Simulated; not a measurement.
Theory: DFT PBE, scalar-relativistic, plane waves, PAW. Settings: cutoff 420 eV, Γ-centred meshes spaced at most about 0.3 Å⁻¹, and about 0.25 Å⁻¹ or finer for metals (2π included), Gaussian smearing. No spin polarisation.

These are static total energies at zero pressure.

Question: Order these relaxed structures of Ga2B by energy, lowest first, with the energy over the lowest of them.
1.

```
Ga B
1.0
     3.42285    0.00000    0.00000
    -1.71143    2.96428    0.00000
     0.00000    0.00000    4.31550
Ga B
2 1
Cartesian
  0.0000 1.9762 1.0501
  1.7114 0.9881 3.2654
  0.0000 0.0000 0.0000
```

2.

```
Ga B
1.0
    -2.10605    2.10605    2.78435
     2.10605   -2.10605    2.78435
     2.10605    2.10605   -2.78435
Ga B
2 1
Direct
  0.50000 0.00000 0.50000
  0.00000 0.50000 0.50000
  0.50000 0.50000 0.00000
```

3.

```
Ga B
1.0
     4.41761    0.00000    0.00000
    -2.20881    3.82577    0.00000
     0.00000    0.00000    2.62830
Ga B
2 1
Direct
  0.33333 0.66667 0.50000
  0.66667 0.33333 0.50000
  0.00000 0.00000 0.50000
```

4.

```
Ga B
1.0
    -3.59816    3.59816    1.71074
     3.59816   -3.59816    1.71074
     3.59816    3.59816   -1.71074
Ga B
4 2
Direct
  0.37500 0.62500 0.75000
  0.37500 0.12500 0.75000
  0.37500 0.62500 0.25000
  0.87500 0.62500 0.25000
  0.00000 0.00000 0.00000
  0.75000 0.25000 0.50000
```

Answer: 1 (0 meV/atom), 4 (99 meV/atom), 2 (265 meV/atom), 3 (499 meV/atom). Forms: cell 1 anti-cadmium iodide type, P-3m1; cell 4 I4_1/amd; cell 2 I4/mmm; cell 3 P6/mmm. Counting B atoms around Ga (those within 1.25 times the shortest such distance or 1.15 times the sum of covalent radii; the shortest distance is added where it is long for a bond): cell 1 has Ga 3; cell 4 has Ga 2; cell 2 has Ga 2; cell 3 has Ga 3 from 2.6 Å. All come from invented guesses. Even the lowest of the cells shown lies +0.45 eV/atom against the elements.

Cells relaxed within their symmetry can be saddle points. Some candidate types were left out of the draw beforehand, so a known form may be missing.
